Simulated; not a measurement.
# Notes on Bi2TeS2

```
CELL_PARAMETERS angstrom
4.28332 0.05388 -0.09749
-2.09499 3.56858 0.10847
-2.35246 1.33168 9.43589
ATOMIC_POSITIONS crystal
Bi 0.43106 0.61858 0.18801
Bi 0.62044 0.38279 0.82449
S 0.19119 0.77766 0.63338
S 0.76885 0.22197 0.36464
Te 0.97470 0.01743 0.01310
```

The numbers come from plane-wave PAW DFT: r2SCAN, no spin polarisation, 500 eV, 5×5×2 (shifted by 0.5, 0, 0.5 steps) k points, cold occupations (width 0.091 eV). Nothing was relaxed.

Forces: The largest is on Bi2: 5.00 eV/Å, components (-1.21, 0.66, -4.80). It makes 145° with the line to a nearest neighbour, Te5 at 2.71 Å, pointing away from it.
Electronic structure: The gap on the k mesh is 0.75 eV; the mesh may miss the band edges, so the true gap of this level can be smaller.
Formation energy: 0.16 eV an atom against the elements' usual phases (free molecules for gases, crystals otherwise, with no correction for O₂ or N₂), so at this geometry it isn't bound against them. Relaxing would lower it.
Contacts: Bi–S at 2.71 Å: least valence density 0.40 e/Å³ and ELF 0.48 there. Bi–Te at 2.71 Å: least valence density 0.48 e/Å³ and ELF 0.45 there. S–S at 3.45 Å: least valence density 0.07 e/Å³ and ELF 0.05 there, a closed-shell (ionic or weak) contact. Both are smooth PAW fields, read partly inside the augmentation spheres.
Stress: The pressure is 4.3 GPa (compression positive), so with the atoms held at these fractions the cell would first expand; the forces are large, so a full relaxation may end otherwise. The principal stresses 0.1, 2.0, 10.9 GPa differ, so its shape would change too.
Band edges: Within 0.7 eV of the edges, the states project mainly on S p (70 %) and Te p (16 %) below the gap and on Bi p (56 %) and S p (30 %) above it.

Origin: a known structure type with other elements, at an estimated volume, so it need not be a known compound. Caveats: an odd or shifted mesh can miss the band edges, so this level's true gap may be smaller; no spin-orbit coupling, which can shift this gap by tenths of an eV; atoms or cell far from equilibrium.

The run behind this (5 atoms in its input) took 33 s on one thread (processor not recorded). Command: `dft run input.yaml --threads 1 --pin off --max-ram 2560MiB --backend cpu --events-out ev --progress --plain --runs-dir out`. The program was a development build.
